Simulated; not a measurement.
MoTe₂ placed in the structure of Al2Ru (space group No. 70): a relaxation of cell and atoms (r2SCAN+rVV10). The starting cell comes from a relaxation with PBEsol.

```yaml
crystal:
  lattice:
    - [0.0, 4.4235327718, 5.2587255548]
    - [2.8028696135, 0.0, 5.2587255548]
    - [2.8028696135, 4.4235327718, 0.0]
  atoms:
    - { symbol: Te, position: [0.0651163903, 0.4348836097, 0.0651163903] }
    - { symbol: Te, position: [0.4348836097, 0.0651163903, 0.4348836097] }
    - { symbol: Te, position: [0.1848836097, 0.8151163903, 0.1848836097] }
    - { symbol: Te, position: [0.8151163903, 0.1848836097, 0.8151163903] }
    - { symbol: Mo, position: [0.75, 0.75, 0.75] }
    - { symbol: Mo, position: [0.5, 0.5, 0.5] }
kpoints:
  mp_grid: { grid: [6, 6, 6] }
hamiltonian:
  xc: r2scan
  dispersion: rvv10
scf:
  occupations: { method: fermi_dirac, width: 0.03 }
relax:
  f_tol: 0.01
  cell: {}
  max_steps: 120
output:
  write_density: true
  write_potential: true
  elf: true
  volumetric_format: npy
```

The trajectory has 10 recorded frames, each with positions in Å and forces in eV/Å. The last, and any step after a large change of cell, is solved on a basis re-selected at its cell; pressure is positive in compression.

Step 1: energy 0.0 meV/atom from step 1, largest force component 0.024 eV/Å, pressure +2.76 GPa
```xyz
6
Lattice="0.0000 4.4235 5.2587 2.8029 0.0000 5.2587 2.8029 4.4235 0.0000" Properties=species:S:1:pos:R:3:forces:R:3 pbc="T T T"
Te    1.4014    0.5761    2.6294    0.0000   -0.0240    0.0000
Te    1.4014    3.8474    2.6294    0.0000    0.0240    0.0000
Te    2.8029    1.6357    5.2587    0.0000    0.0240    0.0000
Te    2.8029    7.2114    5.2587    0.0000   -0.0240    0.0000
Mo    4.2043    6.6353    7.8881    0.0000    0.0000    0.0000
Mo    2.8029    4.4235    5.2587    0.0000    0.0000    0.0000
```

Step 2 (rejected): energy +8.4 meV/atom from step 1, largest force component 0.091 eV/Å, pressure -4.06 GPa
```xyz
6
Lattice="0.0000 4.4964 5.4558 2.8702 0.0000 5.4558 2.8702 4.4964 0.0000" Properties=species:S:1:pos:R:3:forces:R:3 pbc="T T T"
Te    1.4351    0.5606    2.7279    0.0000   -0.0915    0.0000
Te    1.4351    3.9359    2.7279    0.0000    0.0915    0.0000
Te    2.8702    1.6876    5.4558    0.0000    0.0915    0.0000
Te    2.8702    7.3052    5.4558    0.0000   -0.0915    0.0000
Mo    4.3053    6.7446    8.1838    0.0000    0.0000    0.0000
Mo    2.8702    4.4964    5.4558    0.0000    0.0000    0.0000
```

Step 3: energy -6.0 meV/atom from step 1, largest force component 0.016 eV/Å, pressure -0.35 GPa
```xyz
6
Lattice="0.0000 4.4464 5.3503 2.8311 0.0000 5.3503 2.8311 4.4464 0.0000" Properties=species:S:1:pos:R:3:forces:R:3 pbc="T T T"
Te    1.4155    0.5664    2.6752    0.0000   -0.0157    0.0000
Te    1.4155    3.8800    2.6752    0.0000    0.0157    0.0000
Te    2.8311    1.6568    5.3503    0.0000    0.0157    0.0000
Te    2.8311    7.2360    5.3503    0.0000   -0.0157    0.0000
Mo    4.2466    6.6696    8.0255    0.0000    0.0000    0.0000
Mo    2.8311    4.4464    5.3503    0.0000    0.0000    0.0000
```

Task: How does the relaxation go on, and where does it end?

Result:
Step 4: energy -6.1 meV/atom from step 1, largest force component 0.005 eV/Å, pressure -0.06 GPa
```xyz
6
Lattice="0.0000 4.4415 5.3468 2.8277 0.0000 5.3468 2.8277 4.4415 0.0000" Properties=species:S:1:pos:R:3:forces:R:3 pbc="T T T"
Te    1.4138    0.5665    2.6734    0.0000   -0.0046    0.0000
Te    1.4138    3.8751    2.6734    0.0000    0.0046    0.0000
Te    2.8277    1.6543    5.3468    0.0000    0.0046    0.0000
Te    2.8277    7.2288    5.3468    0.0000   -0.0046    0.0000
Mo    4.2415    6.6623    8.0201    0.0000    0.0000    0.0000
Mo    2.8277    4.4415    5.3468    0.0000    0.0000    0.0000
```

Step 5: energy -6.1 meV/atom from step 1, largest force component 0.008 eV/Å, pressure -0.06 GPa
```xyz
6
Lattice="0.0000 4.4388 5.3566 2.8229 0.0000 5.3566 2.8229 4.4388 0.0000" Properties=species:S:1:pos:R:3:forces:R:3 pbc="T T T"
Te    1.4114    0.5688    2.6783    0.0000   -0.0075    0.0000
Te    1.4114    3.8700    2.6783    0.0000    0.0075    0.0000
Te    2.8229    1.6506    5.3566    0.0000    0.0075    0.0000
Te    2.8229    7.2270    5.3566    0.0000   -0.0075    0.0000
Mo    4.2343    6.6582    8.0350    0.0000    0.0000    0.0000
Mo    2.8229    4.4388    5.3566    0.0000    0.0000    0.0000
```

Step 6 (rejected): energy -4.2 meV/atom from step 1, largest force component 0.016 eV/Å, pressure +0.38 GPa
```xyz
6
Lattice="0.0000 4.4122 5.4831 2.7544 0.0000 5.4831 2.7544 4.4122 0.0000" Properties=species:S:1:pos:R:3:forces:R:3 pbc="T T T"
Te    1.3772    0.5972    2.7415    0.0000   -0.0156    0.0000
Te    1.3772    3.8149    2.7415    0.0000    0.0156    0.0000
Te    2.7544    1.6089    5.4831    0.0000    0.0156    0.0000
Te    2.7544    7.2155    5.4831    0.0000   -0.0156    0.0000
Mo    4.1317    6.6183    8.2246    0.0000    0.0000    0.0000
Mo    2.7544    4.4122    5.4831    0.0000    0.0000    0.0000
```

Step 7: energy -6.1 meV/atom from step 1, largest force component 0.001 eV/Å, pressure -0.06 GPa
```xyz
6
Lattice="0.0000 4.4435 5.3581 2.8187 0.0000 5.3581 2.8187 4.4435 0.0000" Properties=species:S:1:pos:R:3:forces:R:3 pbc="T T T"
Te    1.4094    0.5691    2.6790    0.0000   -0.0006    0.0000
Te    1.4094    3.8744    2.6790    0.0000    0.0006    0.0000
Te    2.8187    1.6526    5.3581    0.0000    0.0006    0.0000
Te    2.8187    7.2343    5.3581    0.0000   -0.0006    0.0000
Mo    4.2281    6.6652    8.0371    0.0000    0.0000    0.0000
Mo    2.8187    4.4435    5.3581    0.0000    0.0000    0.0000
```

Step 8: energy -6.3 meV/atom from step 1, largest force component 0.002 eV/Å, pressure +0.01 GPa
```xyz
6
Lattice="0.0000 4.4409 5.3980 2.7920 0.0000 5.3980 2.7920 4.4409 0.0000" Properties=species:S:1:pos:R:3:forces:R:3 pbc="T T T"
Te    1.3960    0.5799    2.6990    0.0000   -0.0023    0.0000
Te    1.3960    3.8610    2.6990    0.0000    0.0023    0.0000
Te    2.7920    1.6406    5.3980    0.0000    0.0023    0.0000
Te    2.7920    7.2411    5.3980    0.0000   -0.0023    0.0000
Mo    4.1879    6.6613    8.0970    0.0000    0.0000    0.0000
Mo    2.7920    4.4409    5.3980    0.0000    0.0000    0.0000
```

Step 9: energy -6.3 meV/atom from step 1, largest force component 0.000 eV/Å, pressure -0.01 GPa
```xyz
6
Lattice="0.0000 4.4413 5.3895 2.7976 0.0000 5.3895 2.7976 4.4413 0.0000" Properties=species:S:1:pos:R:3:forces:R:3 pbc="T T T"
Te    1.3988    0.5773    2.6948    0.0000    0.0003    0.0000
Te    1.3988    3.8640    2.6948    0.0000   -0.0003    0.0000
Te    2.7976    1.6434    5.3895    0.0000   -0.0003    0.0000
Te    2.7976    7.2393    5.3895    0.0000    0.0003    0.0000
Mo    4.1965    6.6620    8.0843    0.0000    0.0000    0.0000
Mo    2.7976    4.4413    5.3895    0.0000    0.0000    0.0000
```

Step 10: energy -6.4 meV/atom from step 1, largest force component 0.000 eV/Å, pressure 0.00 GPa
```xyz
6
Lattice="0.0000 4.4413 5.3895 2.7976 0.0000 5.3895 2.7976 4.4413 0.0000" Properties=species:S:1:pos:R:3:forces:R:3 pbc="T T T"
Te    1.3988    0.5773    2.6948    0.0000    0.0003    0.0000
Te    1.3988    3.8640    2.6948    0.0000   -0.0003    0.0000
Te    2.7976    1.6434    5.3895    0.0000   -0.0003    0.0000
Te    2.7976    7.2393    5.3895    0.0000    0.0003    0.0000
Mo    4.1965    6.6620    8.0843    0.0000    0.0000    0.0000
Mo    2.7976    4.4413    5.3895    0.0000    0.0000    0.0000
```

In 9 steps the volume changed by +2.7 %; between the first SCF and the last, each on a basis chosen for its cell, the energy fell by 6.4 meV an atom. At the end: it is orthorhombic, Fddd (No. 70); a = 5.595 Å, b = 8.883 Å, c = 10.779 Å in the conventional setting, 22.32 Å³ an atom. Te is surrounded by 5 Mo at 2.80–3.24 Å and 5 Te at 3.03–3.29 Å; Mo is surrounded by 10 Te at 2.80–3.24 Å.

Command: `dft run input.yaml --threads 2 --pin off --max-ram 20275MiB --backend cpu --events-out ev --progress --plain --runs-dir out`.

Task: What wall time did it need on 2 threads of AMD EPYC 7R13 Processor (Zen 3) (shared host), load about 2.4 per core, and how much host memory at the peak?

Result: About 4.5 min, with a peak of 1.5 GiB.

These are computed values for a spin-unpolarised cell that may be hypothetical; none is a measurement.

Where bands overlap the cell is a metal at that level, and these k meshes limit energies, forces and stress.
